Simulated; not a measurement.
# Is this ZnF2 structure stable?

The cell was relaxed from a distorted copy of a database structure.

Method: DFT PBE, scalar-relativistic, plane waves, PAW. Cutoff 420 eV, Γ-centred 6×6×8 mesh (6-atom cell), Gaussian smearing of 0.02 eV, no spin polarisation.

```
Zn F
1.0
     4.79943    0.00000    0.00000
     0.00000    4.79943    0.00000
     0.00000    0.00000    3.17625
Zn F
2 4
Direct
  0.00000 0.00000 0.00000
  0.50000 0.50000 0.50000
  0.69571 0.30429 0.00000
  0.80429 0.80429 0.50000
  0.30429 0.69571 0.00000
  0.19571 0.19571 0.50000
```

Energies over the elements count from the elements' standard structures at the same level (F₂ as a molecule), with no fitted energy shifts.

Task: These tests were run: energy against the elements; phonons on a 2×2×2 q mesh; elastic tensor. What do they show?

Result:

```json
{"test": "energy against the elements", "result": "−2.293 eV/atom"}
{"test": "phonons on a 2×2×2 q mesh", "result": "no imaginary mode on the mesh"}
{"test": "elastic tensor", "result": "least eigenvalue 31 GPa"}
```

It fails none of these tests. Competing phases weren't compared here.

The run for the phonons used a 6×6×8 k mesh. The run for the elastic tensor used a 6×6×8 k mesh.

Wall time of the runs, where recorded: PBE single point (6 atoms), 14 s; PBE cell relaxation (2 runs, 6 atoms), 64 s to 2.1 min each; PBE elastic-constant run (6 atoms), 10 min; PBE phonon run, 25 min. They ran on one thread of Intel Xeon at 2.5 GHz (Skylake/Cascade Lake). Each time covers all that its run computed. The hosts were shared, and the program was a development build.
